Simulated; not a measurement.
# Rb$_{2}$P$_{3}$: settings compared

Input:

```yaml
crystal:
  lattice:
    - [-4.977538, 0.0, 4.710991]
    - [4.977538, 0.0, 4.710991]
    - [0.0, 7.486773, 4.710991]
  atoms:
    - { symbol: Rb, position: [0.75, 0.25, 0.5] }
    - { symbol: Rb, position: [0.25, 0.75, 0.5] }
    - { symbol: P, position: [0.1246, 0.1246, 0.1424] }
    - { symbol: P, position: [0.267, 0.267, 0.8576] }
    - { symbol: P, position: [0.8754, 0.8754, 0.8576] }
    - { symbol: P, position: [0.733, 0.733, 0.1424] }
    - { symbol: P, position: [0.8565, 0.8565, 0.287] }
    - { symbol: P, position: [0.1435, 0.1435, 0.713] }
    - { symbol: Rb, position: [0.71227, 0.28773, 0.0] }
    - { symbol: Rb, position: [0.28773, 0.71227, 0.0] }
  symmetry: { tolerance: 0.0003 }
kpoints:
  mp_grid: { grid: [3, 3, 3], shift: [0, 0, 0] }
magnetization:
  spin_polarized: false
scf:
  occupations: { method: gaussian, width: 0.1599 }
hamiltonian:
  pseudopotentials: { kind: paw }
  xc: r2scan
total_charge: -1
basis:
  ecutwfc: 500
output:
  forces: true
  stress: true
  eigenvalues: true
  write_density: true
  write_potential: true
  elf: true
  volumetric_format: npy
```

Launch command:

```bash
dft run input.yaml --threads 1 --pin off --max-ram 2560MiB --backend cpu --events-out ev --progress --plain --runs-dir out
```

Origin of the cell: a known structure type with other elements, at an estimated volume, so it need not be a known compound.

Output of this run (shortened):

```
Pseudopotentials: kind: paw
Pseudopotential: Rb, paw, valence charge 9, recommended cutoff 500 eV (meta_gga), Rb.paw
Pseudopotential: P, paw, valence charge 5, recommended cutoff 500 eV (meta_gga), P.paw
Functional definition: r2SCAN
  exchange = r2scan_x(k0 = k0, k1 = k1, a1 = a1)
  correlation = r2scan_c
Crystal: 10 atoms, lattice volume = 351.117 Å³
Basis set: ecut = 500 eV, 8913 PW (Γ), exchange–correlation on 200×200×288 points (64 copies of the dense FFT grid, shifted against one another)
Bands: 44, of which v1, the nominal top of the filled ones, is band 34 counted from 1 (33 counted from 0)
Symmetry: 8 space group operations
Space group: Fmmm (ITA 69), of the structure as read, at distance tolerance 2.1e-3 Å
[… 7 lines left out …]
Initial density: superposition of atomic densities (neutral atoms scaled as one to the charged cell's electrons: chi_scale 0, normalization atom), corrected by the library's trained network
Functional: x = r2scan, c = r2scan; τ floored in thin density (d = 2e-4 eV/Å³)
SCF iter   1: F=—  HF=-17667.154877 eV  Δρ=1.02e-2  dr2=8.70e-1  dr2_τ=5.62e-2
SCF iter   2: F=—  HF=-17666.972664 eV  Δρ=6.38e-3  dr2=1.65e-1  dr2_τ=2.76e-2  defer=14
SCF iter   3: F=—  HF=-17666.942600 eV  Δρ=1.27e-3  dr2=2.97e-2  dr2_τ=2.12e-4  defer=14
SCF iter   4: F=—  HF=-17666.939297 eV  Δρ=8.10e-4  dr2=4.85e-3  dr2_τ=1.76e-4  defer=14
SCF iter   5: F=—  HF=-17666.938314 eV  Δρ=2.30e-4  dr2=4.28e-4  dr2_τ=7.40e-6  defer=14
SCF iter   6: F=—  HF=-17666.938412 eV  Δρ=1.07e-4  dr2=6.19e-5  dr2_τ=4.60e-6  defer=14
SCF iter   7: F=—  HF=-17666.938530 eV  Δρ=3.33e-5  dr2=4.83e-6  dr2_τ=2.53e-7  defer=14
SCF iter   8: F=—  HF=-17666.938535 eV  Δρ=9.79e-6  dr2=5.75e-7  dr2_τ=3.00e-8  defer=14
SCF iter   9: F=-17666.938535 eV  HF=-17666.938535 eV  Δρ=2.35e-6  dr2=3.37e-8  dr2_τ=6.06e-10
SCF 1 converged in 9 iterations: F = -17666.938535 eV  dr2 = 3.37e-8
SCF converged after 9 iterations
Free energy (F): -17666.938535 eV
Harris-Foulkes:  -17666.938535 eV  (|F-HF|=4.87e-9)
Internal energy: -17666.867471 eV  (E = F + TS)
E sigma→0 (E₀):  -17666.903003 eV
Entropy (-TS):   -0.071064 eV (-7.106 meV/atom)
Fermi energy:    5.642722 eV
--- Per-component energies (eV) ---
  E_band       = -432.939562
  E_kinetic    = 1202.295567
  E_local      = -3074.120809  (includes V_loc(G=0)·N_el)
  E_nonlocal   = 889.967665
  E_hartree    = 849.905618
  E_xc         = -856.538400
  E_vxc        = -1005.860786  (∫ρ·V_xc dr)
  E_paw        = -13994.097153  (= ΣΔE_a)
  E_vpaw       = -197.149635  (= ΣTr[D̂ρ^β])
  E_aug_tail   = 0.000002  (compensation charges beyond the density's cutoff)
  E_vtau       = 52.114988  (kinetic-family band-sum trace: ∫τ·v_τ [+ j·A + Jᵃ·Aᵃ] dr)
  E_ewald      = -2683.147199
  E_core_change = -1.132763  (= ΣΔE_core)
  E_smearing   = -0.071064  (= −TS)
  E_deformation_potential = -9.648794  (in the stress; not in F)
  Σ components = -17666.938535   (vs F -17666.938535, Δ=0.00e0)
--- Forces (eV/Å), atoms counted from 1 ---
[… 5 lines left out …]
  atom   6  P     -0.000000     0.496321    -0.655702
  atom   7  P     -0.000000     0.787014    -0.000000
  atom   8  P      0.000000    -0.787014     0.000000
  atom   9  Rb    -0.255159     0.000000     0.000000
  atom  10  Rb     0.255159     0.000000    -0.000000
  max |Σ_I F_I| component: 0.00e0 eV/Å
--- Stress (GPa, compression-positive) ---
       -3.373078       0.000000       0.000000
        0.000000       0.367763      -0.000000
        0.000000      -0.000000      -0.451964
  P = ⅓ Tr σ = -1.1524 GPa (-11.524 kbar)
```

The same input was run again with these changes:

1. `basis.ecutwfc` 500 → "40.4 Ry"; `scf.occupations.method` gaussian → cold; `scf.occupations.width` 0.1599 → 0.3
2. `basis.ecutwfc` 500 → "40.4 Ry"; `scf.initial_density.chi_scale` default → 0.1; `scf.convergence.dr2_threshold` default → 0.0001
3. `scf.lower_state_search` default → "off"; `hamiltonian.xc` r2scan → lda; `accuracy` default → high
4. `crystal.lattice` scaled; `scf.max_iter` default → 50

```tsv
run	end	SCF iterations	P (GPa)	max force component (eV/Å)	moment (μB)	ΔE(σ→0) (meV/atom)
base	converged	9	–	0.787	–	0
1	converged	9	–	0.786	–	-1.26
2	converged	6	–	0.788	–	-0.41
3	converged	12	–	0.599	–	–
4	input refused	0	–	–	–	–
```

Energies are compared only where functional, datasets, charge and starting cell are the same.

Caveats of the base run: charged cell with a uniform background, whose pressure depends on convention; no moments, though an odd count or open d shells may carry them; the k mesh is coarse if the cell is a metal; wide smearing.

Run 2: the SCF threshold is loose for forces; the printed levels are not confirmed.

Time of the base run: 17 s on 1 thread of Intel(R) Xeon(R) 6975P-C (Granite Rapids), on a shared host, peak memory 1.4 GiB, from the program's own first density.
